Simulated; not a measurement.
Mo2C at a changed volume: Field gradients at the nuclei

The cell is a structure deposited in the COD, relaxed with PBE at fixed cell and then changed (volume scaled by 0.96, ions relaxed).

Space group Pbcn (No. 60); a = 4.6710, b = 5.9436, c = 5.1396 Å.

| site | Wyckoff | site symmetry | x | y | z |
| --- | --- | --- | --- | --- | --- |
| Mo | 8d | 1 | 0.2435 | 0.1218 | 0.0791 |
| C | 4c | .2. | 0.0000 | 0.3778 | 0.2500 |

One atom of each set is listed.

The numbers come from a DFT calculation (PBE, plane waves and PAW, scalar-relativistic, 420 eV cutoff, Γ-centred 9×7×9 k-points, Fermi–Dirac smearing 0.05 eV).

V_zz is the principal component of the electric field gradient with the largest magnitude, η = (V_xx − V_yy)/V_zz and C_Q = eQV_zz/h.

97Mo: I = 5/2, Q = 255.0 mb. Nuclear quadrupole moments: year-2017 set (Pyykkö).

```tsv
site	atoms	first shell	V_zz (10²¹ V/m²)	η	C_Q (MHz)
Mo	8	3 C at 2.07–2.09 Å	-6.42	0.57	-39.6
C	4	6 Mo at 2.07–2.09 Å	0.20	0.98	–
```

C has no stable isotope with a ground-state quadrupole moment in the table, so no C_Q is given.

The run finds no gap above 0.1 eV (a metal, or nearly one), so the gradients can move by 10 % or more with the k-mesh. Without spin–orbit coupling (the program notes it for Mo) the gradients can shift by some per cent, and by up to a factor of two, as the program warns. At this changed cell the PBE pressure is 17 GPa. Where η is near 1 the sign of V_zz means little.

Time and hardware: the run behind this (12 atoms in its input) needed 21 s (wall time) on 4 threads of Intel Xeon 6975P-C (Granite Rapids), with a peak memory of 1.3 GiB. Launch command: `dft run input.yaml --threads 4 --pin off --max-ram 8192MiB --backend cpu --events-out ev --progress --plain --runs-dir out`. The host was shared with other jobs. The program was a development build.
